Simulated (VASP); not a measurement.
A run of VASP 6.6.1 is set up as follows.

The input INCAR:

```
PREC     = Accurate       # precision mode
ENCUT    = 520            # plane-wave cutoff, eV
EDIFF    = 1E-6           # SCF threshold, eV
ISMEAR   = 0              # smearing method
SIGMA    = 0.02           # smearing width, eV
LREAL    = F              # projectors in reciprocal space
LASPH    = T              # aspherical terms in the spheres
NELM     = 100            # most SCF steps
ALGO     = Normal         # electronic algorithm
ISIF     = 2              # what is computed and relaxed
LWAVE    = F              # write WAVECAR
LCHARG   = T              # write CHGCAR
LDIPOL   = T            
IDIPOL   = 3            
DIPOL    = 0.5 0.5 0.500
GGA      = PE             # functional
IVDW     = 12             # dispersion correction
LELF     = T              # ELF
LVHAR    = T            
LVACPOTAV= T            
NBANDS   = 11             # bands
```

File KPOINTS:

```
regular mesh
0
Gamma
  9 9 1
```

The input POSCAR:

```
SiC
1.0
    3.0912139046      0.0000000000      0.0000000000
   -1.5456069523      2.6770697699      0.0000000000
    0.0000000000      0.0000000000     28.0000000000
C Si
1 1
Direct
    0.3333333333      0.6666666667      0.5000017854
    0.6666666667      0.3333333333      0.4999982146
```

Potentials or basis: VASP PAW PBE potentials, release 64 (C, Si).

Command:

```bash
$ cat potpaw_PBE.64/C/POTCAR potpaw_PBE.64/Si/POTCAR > POTCAR
$ mpirun -np 1 vasp_std > vasp.out
```

**Question.** What does it give for the dispersion energy per atom?

**Answer.** -0.122 eV.

**Question.** What does it give for the ionisation potential of the upper face?

**Answer.** 5.03 eV.

**Question.** Estimate the band gap on the k mesh.

**Answer.** 2.57 eV, direct.

Timing: the PBE+D3(BJ) single point behind this (2 atoms in its input) took 36 s of wall time on one MPI rank of AMD EPYC 9R45 (Zen 5). The host was shared with other jobs, which can slow a run.
